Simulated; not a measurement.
**Single run: VF3**

Launch command:

```bash
dft run input.yaml --threads 1 --pin off --max-ram 2560MiB --backend cpu --events-out ev --progress --plain --runs-dir out
```

Input:

```yaml
crystal:
  lattice:
    - [5.17526874, 0.0, 0.0]
    - [-2.58763437, 4.48191721, 0.0]
    - [-2.58763437, 1.49397207, 4.50186129]
  atoms:
    - { symbol: V, position: [0.0, 0.0, 0.0], spin: 1.6 }
    - { symbol: V, position: [0.5, 0.5, 0.5], spin: 1.6 }
    - { symbol: F, position: [0.144, 0.25, 0.25] }
    - { symbol: F, position: [0.75, 0.644, 0.25] }
    - { symbol: F, position: [0.356, 0.856, 0.25] }
    - { symbol: F, position: [0.856, 0.75, 0.75] }
    - { symbol: F, position: [0.25, 0.356, 0.75] }
    - { symbol: F, position: [0.644, 0.144, 0.75] }
kpoints:
  mp_grid: { grid: [4, 4, 4], shift: [0, 0, 0] }
magnetization:
  spin_polarized: true
scf:
  occupations: { method: fermi_dirac, width: 1.0 }
  max_iter: 60
hamiltonian:
  pseudopotentials: { kind: paw }
  xc: r2scan
basis:
  ecutwfc: 500
output:
  forces: true
  stress: true
  eigenvalues: true
```

Origin of the cell: a known structure type with other elements, at an estimated volume, so it need not be a known compound.

Output (shortened):

```
Warning: crystal.lattice misses the space group found at crystal.symmetry.tolerance 1.0e-5 in a digit that the deck types, which is why this is a warning: making the lattice exact moves one o […]
band count auto-derived: 61 (N_el = 68.0; filled up to band 34; 44 by the electrons, moments and atoms)
Pseudopotentials: kind: paw
Pseudopotential: V, paw, valence charge 13, recommended cutoff 500 eV (meta_gga), V.paw
Pseudopotential: F, paw, valence charge 7, recommended cutoff 500 eV (meta_gga), F.paw
Functional definition: r2SCAN
  exchange = r2scan_x(k0 = k0, k1 = k1, a1 = a1)
  correlation = r2scan_c
Crystal: 8 atoms, lattice volume = 104.421 Å³
Basis set: ecut = 500 eV, 2663 PW (Γ), exchange–correlation on 160×160×160 points (64 copies of the dense FFT grid, shifted against one another)
Bands: 61, of which v1, the nominal top of the filled ones, is band 34 counted from 1 (33 counted from 0)
[… 11 lines left out …]
Initial density: superposition of atomic densities (chi_scale 0.1, normalization cell, long waves kept (reshape's long-wave potential 0.02 eV rms))
Starting moments: Σ|m| = 3.2 μB on 2 of 8 sites
Functional: x = r2scan, c = r2scan; τ floored in thin density (d = 2e-4 eV/Å³)
SCF iter   1: F=—  HF=-10708.028040 eV  Δρ=7.92e-2  dr2=2.37e1  dr2_τ=1.37e-1  dr2_m=7.82e-2  M=2.661 μB ∫|m|=2.968 μB
SCF iter   2: F=—  HF=-10706.735792 eV  Δρ=3.56e-2  dr2=6.00e0  dr2_τ=5.12e-2  dr2_m=1.94e-2  M=2.602 μB ∫|m|=2.809 μB  κ⁻¹=1.0e0(r=1)
SCF iter   3: F=—  HF=-10705.852296 eV  Δρ=1.45e-2  dr2=1.26e0  dr2_τ=7.27e-3  dr2_m=2.49e-3  M=2.546 μB ∫|m|=2.662 μB  κ⁻¹=2.3e-2(r=2)
SCF iter   4: F=—  HF=-10705.621308 eV  Δρ=9.30e-3  dr2=4.20e-1  dr2_τ=3.87e-3  dr2_m=9.77e-4  M=2.443 μB ∫|m|=2.536 μB  κ⁻¹=8.0e-3(r=3)
[… 21 lines left out …]
SCF iter  26: F=—  HF=-10705.788336 eV  Δρ=5.32e-6  dr2=2.62e-8  dr2_τ=6.34e-10  dr2_m=5.02e-9  M=0.012 μB ∫|m|=0.012 μB  κ⁻¹=1.9e-5(r=8)
SCF iter  27: F=—  HF=-10705.788336 eV  Δρ=7.72e-7  dr2=5.30e-10  dr2_τ=2.79e-11  dr2_m=3.12e-10  M=-0.002 μB ∫|m|=0.002 μB  κ⁻¹=3.1e-6(r=8)
SCF iter  28: F=—  HF=-10705.788336 eV  Δρ=2.10e-6  dr2=9.14e-11  dr2_τ=1.52e-10  dr2_m=4.06e-9  M=-0.001 μB ∫|m|=0.001 μB  κ⁻¹=3.0e-6(r=8)
SCF iter  29: F=-10705.788336 eV  HF=-10705.788336 eV  Δρ=1.93e-7  dr2=5.82e-11  dr2_τ=9.17e-13  dr2_m=5.31e-12  M=-0.001 μB ∫|m|=0.001 μB
an SCF towards Hund's moment on open shells that bore less, with the run's symmetry operations kept, reached no lower state that the run goes on to. This is no proof of a minimum
this state was not tested for a lower state beside it, because the mixer in use, unlike msr1, does not test its closes by its own steps (another_mixer; see scf.mixing.algorithm and scf.lower_state_search)
SCF converged after 29 iterations
Magnetization: -0.0009 μB (33.9996 up, 34.0004 down)
Absolute magnetization: 0.0009 μB (∫|ρ↑−ρ↓|, with the PAW one-centre terms)
Spin contamination: 0.0000 ħ² per cell (⟨S²⟩ above its minimum at these occupations)
Per-site moments (μB) at R_I (Å): [(-0.000345, 0.804064), (-0.000345, 0.804064), (-1.397e-6, 0.804064), (-1.397e-6, 0.804064), (-1.397e-6, 0.804064), (-1.397e-6, 0.804064), (-1.397e-6, 0.804064), (-1.397e-6, 0.804064)]
Free energy (F): -10705.788336 eV
[… 26 lines left out …]
  atom   4  F     -0.023192     0.040170     0.000000
  atom   5  F     -0.023192    -0.040170    -0.000000
  atom   6  F     -0.046384    -0.000000    -0.000000
  atom   7  F      0.023192    -0.040170    -0.000000
  atom   8  F      0.023192     0.040170     0.000000
  max |Σ_I F_I| component: 1.39e-17 eV/Å
--- Stress (GPa, compression-positive) ---
       -1.032574       0.000000       0.000000
        0.000000      -1.032574      -0.000000
        0.000000      -0.000000      -0.755115
  P = ⅓ Tr σ = -0.9401 GPa (-9.401 kbar)
```

Question: What is wrong with this input?

Answer: It holds a smearing of electronvolts: `scf.occupations` typed as { method: fermi_dirac, width: 1.0 }. Self-consistency was reached. Its numbers aren't properties of the system.

The run took 6.4 min on 1 thread of Arm Neoverse V1, with other jobs on the host, peak memory 1.2 GiB, from the program's own first density.
